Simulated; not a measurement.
# Energy ranking of RuBrF₃ structures

Method: DFT PBE, scalar-relativistic, plane waves, PAW. Settings: cutoff 420 eV, Γ-centred meshes spaced at most about 0.3 Å⁻¹, and about 0.25 Å⁻¹ or finer for metals (2π included), Gaussian smearing. Spin is collinear.

Energies over the elements count from the elements' standard structures at the same level (F₂ as a molecule), with no fitted energy shifts. The references include crystalline Br.

These are static total energies at zero pressure. Larger cells and other orderings weren't all tried, so the list isn't exhaustive. Weakly bound directions are ill-defined at this level, which has no dispersion term (Immm), and this can change margins and order among such cells. The reference form of Br is held partly by dispersion forces, which this level lacks. The magnetic state reached may not be the lowest.

Invented guesses were relaxed alike, and ends that match in structure, energy and magnetic state were merged. ΔE counts from the first row. Coordination counts Br or F atoms around Ru (for each partner element, those within 1.25 times its shortest distance or 1.15 times the sum of covalent radii, where it is the nearest in units of that sum or under 1.3; a plus sign parts groups by distance over the sum of covalent radii; the shortest distance is added where it exceeds 1.18 times the sum of covalent radii). The ends were matched against large subsets of the Crystallography Open Database and the Materials Project, so a missing match doesn't prove that a structure is unreported.

```tsv
#	reached from	type and space group	atoms	Å³/atom	coordination	ΔE (meV/atom)	gap on mesh (eV)	moments	in databases
1	EuH3Pd type (Pm-3m)	cubic perovskite, Pm-3m (No. 221)	5	14.7	Ru 6	0	0.00	parallel, 1.8 μB	no match
2	TaOF3 type (Immm)	Immm (No. 71)	5	18.0	Ru 2+4	194	0.00	parallel, 1.1 μB	no match
3	K3AuO type (Pm-3m)	cubic perovskite, Pm-3m (No. 221)	5	18.9	Ru 8 from 3.9 Å	1109	0.00	parallel, 3.0 μB	no match
```

The lowest: Space group Pm-3m (No. 221), cubic, a = 4.191 Å. Ru has 6 F at 2.10 Å; around Br lie 12 F at 2.96 Å (long against covalent radii, as for large ions); F is surrounded by 2 Ru at 2.10 Å, 4 Br at 2.96 Å and 8 F at 2.96 Å. Its energy over the elements is −0.73 eV/atom. It lies below the elements, which doesn't yet make it stable against other compounds or structures. An observed structure of this formula, if there is one, may be missing.

```cif
data_structure
_symmetry_space_group_name_H-M 'P 1'
_symmetry_Int_Tables_number 1
_cell_length_a 4.1911
_cell_length_b 4.1911
_cell_length_c 4.1911
_cell_angle_alpha 90.000
_cell_angle_beta 90.000
_cell_angle_gamma 90.000
_cell_volume 73.62
loop_
_atom_site_label
_atom_site_type_symbol
_atom_site_fract_x
_atom_site_fract_y
_atom_site_fract_z
_atom_site_occupancy
Ru1 Ru 0.00000 0.00000 0.00000 1
Br1 Br 0.50000 0.50000 0.50000 1
F1 F 0.50000 0.00000 0.00000 1
F2 F 0.00000 0.50000 0.00000 1
F3 F 0.00000 0.00000 0.50000 1
```

The second: Space group Immm (No. 71), orthorhombic, a = 3.844 Å, b = 5.018 Å, c = 9.325 Å. Ru has 4 F at 2.24 Å and 2 Br at 2.51 Å; Br is surrounded by 2 F at 1.92 Å and 2 Ru at 2.51 Å; F on a site of symmetry mm2 is surrounded by 2 Ru at 2.24 Å, 1 F at 2.31 Å and 2 F at 2.76 Å; F on a site of symmetry mmm has 2 Br at 1.92 Å and 4 F at 2.76 Å. Counting Br or F atoms around Ru, the first has Ru 6 and the second has Ru 2+4. Cells relaxed within their symmetry can be saddle points.

```cif
data_structure
_symmetry_space_group_name_H-M 'Immm'
_symmetry_Int_Tables_number 71
_cell_length_a 3.8436
_cell_length_b 5.0182
_cell_length_c 9.3251
_cell_angle_alpha 90.000
_cell_angle_beta 90.000
_cell_angle_gamma 90.000
_cell_volume 179.86
loop_
_atom_site_label
_atom_site_type_symbol
_atom_site_symmetry_multiplicity
_atom_site_Wyckoff_symbol
_atom_site_fract_x
_atom_site_fract_y
_atom_site_fract_z
_atom_site_occupancy
Ru1 Ru 2 d 0.00000 0.50000 0.00000 1
Br1 Br 2 a 0.00000 0.00000 0.00000 1
F1 F 4 i 0.00000 0.00000 0.62364 1
F2 F 2 b 0.50000 0.00000 0.00000 1
```

Some types were kept out of the candidates beforehand, so the set may lack a known form.
